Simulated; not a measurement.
Level of theory: DFT PBE, scalar-relativistic, plane waves, PAW. All cells share a 420 eV cutoff and Γ-centred k meshes spaced at most about 0.3 Å⁻¹ (about 0.25 or finer for metals, 2π included). No spin polarisation.

Temperature and zero-point effects are left out.

Question: Which of these relaxed structures of Al4Ga3 is the lowest in energy?
A.

```xyz
7
Lattice="5.3288 0.0000 0.0000 -2.6644 4.6149 0.0000 0.0000 0.0000 5.2088" Properties=species:S:1:pos:R:3 pbc="T T T"
Al    2.6644    0.0000    2.8925
Al   -1.3322    2.3074    2.8925
Al    1.3322    2.3074    2.8925
Al    0.0000    0.0000    1.7336
Ga    0.0000    3.0766    0.2826
Ga    2.6644    1.5383    0.2826
Ga    0.0000    0.0000    4.3755
```

B.

```xyz
7
Lattice="2.9391 0.0000 0.0000 -1.4695 2.5453 0.0000 0.0000 0.0000 16.2317" Properties=species:S:1:pos:R:3 pbc="T T T"
Al    0.0000    1.6969    5.7977
Al    1.4695    0.8484   10.4340
Al    1.4695    0.8484   15.1035
Al    0.0000    1.6969    1.1282
Ga    0.0000    0.0000    3.4561
Ga    0.0000    0.0000   12.7757
Ga    0.0000    0.0000    8.1159
```

Answer: B. The other, A, lies 56 meV/atom higher. Forms: B P-3m1; A P6mm. Counting all near atoms (those within 1.25 times the shortest distance at each site; a plus sign parts nearer from farther groups; a slash parts the counts of unlike sites): B has Al 12, Ga 12; A has Al 8/12, Ga 2+6/15. Both come from invented guesses. The lowest form computed isn't among them: it has Al and Ga ordered on fcc sites, space group R-3m (No. 166), 17.5 Å³/atom and lies 15 meV/atom below the best shown. Even the lowest of the cells shown lies +0.04 eV/atom against the elements.

Cells relaxed within their symmetry can be saddle points. Some types were kept out of the candidates beforehand, so the set may lack a known form.
